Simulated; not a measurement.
# rocksalt-structured EuS

Method: r²SCAN, scalar-relativistic; collinear spin; PAW, 500 eV, Γ-centred 10×10×10 mesh, 0.05 eV Gaussian smearing. The datasets are the program's generated set soft_2.

```yaml
crystal:
  lattice:
    - [0.00000, 2.93668, 2.93668]
    - [2.93668, 0.00000, 2.93668]
    - [2.93668, 2.93668, 0.00000]
  atoms:
    - { symbol: Eu, position: [0.50000, 0.50000, 0.50000] }
    - { symbol: S, position: [0.00000, 0.00000, 0.00000] }
```

The compound is reported in the structure type of the start.

Magnetic state: ferromagnetic, site spin moments Eu 6.79; S -0.07 μB.

The cell has space group Fm-3m (read at 0.01 Å). In it the stress is 0.00, 0.00, 0.00, 0.00, 0.00, 0.00 GPa and the largest force component 0.000 eV/Å. Each change below starts from this cell, without further relaxation. Stress is in GPa, positive in compression, in the order xx, yy, zz, yz, xz, xy; energies are counted from the cell above and are free energies with the smearing's entropy, which match forces and stress in a metal.

Question: What happens when atom 1 (Eu) is moved by 0.08 Å along x?

Answer: The energy changes by 12.0 meV per cell, and the force on it along the shift is -0.303 eV/Å (−F/u = 3.79 eV/Å²). Stress: 0.49, -0.02, -0.02, 0.00, 0.00, 0.00.
```tsv
atom	Fx (eV/Å)	Fy	Fz
Eu1	-0.303	0.000	0.000
S2	0.303	0.000	0.000
```
In a harmonic crystal the energy would rise by −½F·u = ½ × 3.79 × 0.08² eV = 12.1 meV, which matches.

Question: What stress follows from an engineering strain of -2 % in yz, atoms carried along?

Answer: -0.01, 0.01, 0.01, 0.60, 0.00, 0.00 GPa; the energy changes by 1.9 meV per cell.
The change of the stress over the strain gives a clamped-atom stiffness of about 30 GPa for this component.
In a harmonic crystal the energy would rise by V(½Cε² − σ₀ε), with σ₀ the stress of the unstrained cell, = 1.9 meV, which matches.

Question: All atoms and the cell are disturbed at random:
```xyz
2
Lattice="-0.0009 2.9172 2.9555 2.9459 -0.0059 2.9605 2.9592 2.9356 -0.0192" Properties=species:S:1:pos:R:3 pbc="T T T"
Eu    2.9629    2.8792    3.0273
S    -0.0108    0.0442   -0.0789
```
Give the energy change, the stress and the forces.

Answer: 60.6 meV per cell; stress -0.92, 0.64, 0.27, 0.46, 0.09, -0.09 GPa. Spin moments: Eu 6.77; S -0.07 μB.
```
atom  Fx (eV/Å)      Fy      Fz
 Eu1     -0.068   0.340  -0.534
  S2      0.068  -0.340   0.534
```

Without a U or exact exchange the f states pile up at the Fermi level, so the metal found here may be the functional's error. Spin–orbit coupling, which matters for such heavy elements, is left out. The run wasn't fully tested for a lower electronic state. Site moments are of spin, integrated over atomic spheres.

Run times: 4 timed runs behind this (inputs of 2 atoms) took 24 s to 3.8 min of wall time each, on 2 threads of Arm Neoverse V2. Launch command: `dft run input.yaml --threads 2 --pin off --max-ram 2662MiB --backend cpu --events-out ev --progress --plain --runs-dir out`. The hosts were shared, so the times are rough. The program was a development build.
